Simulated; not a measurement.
Two states of CrCoPt$_{2}$

```yaml
crystal:
  lattice:
    - [3.76797, 0.00040, -0.00039]
    - [0.00040, 3.76713, 0.00126]
    - [-0.00038, 0.00123, 3.69294]
  atoms:
    - { symbol: Co, position: [0.50143, 0.50262, 0.00166] }
    - { symbol: Pt, position: [0.99537, 0.49782, 0.50604] }
    - { symbol: Pt, position: [0.50071, 0.98501, 0.50843] }
    - { symbol: Cr, position: [0.99832, 0.00336, 0.99955] }
```

Level: HSE06; 420 eV; 5×5×5 Γ-centred mesh; fermi-dirac occupations (width 0.1 eV); the program, fixed geometry.

State A: Co1 up, Cr4 up (collinear spin). State B: Co1 up, Cr4 down (collinear spin).

Task: Which state is lower, and how do they differ?

Result: State B is lower by 87.3 meV an atom at zero smearing.

```
state  free energy (meV/atom)  largest moment in a small sphere (μB)  net moment (μB/cell)  gap on mesh (eV)  pressure (GPa)  largest force (eV/Å)
    A                    87.2                                   3.06                  5.51             metal            21.4                  1.20
    B                     0.0                                   3.36                  1.34             metal            22.3                  1.16
```

Origin: a strained cell with displaced atoms, so it need not be a known compound. Caveats: the k mesh is coarse if the cell is a metal; atoms or cell far from equilibrium; the exchange threshold is loose for a stress; the SCF threshold is loose for a stress.

Of two timed runs behind this (inputs of 4 atoms), the shorter took 5.4 min of wall time and the longer 8.5 min, on 2 threads (processor not recorded). The program was a development build.
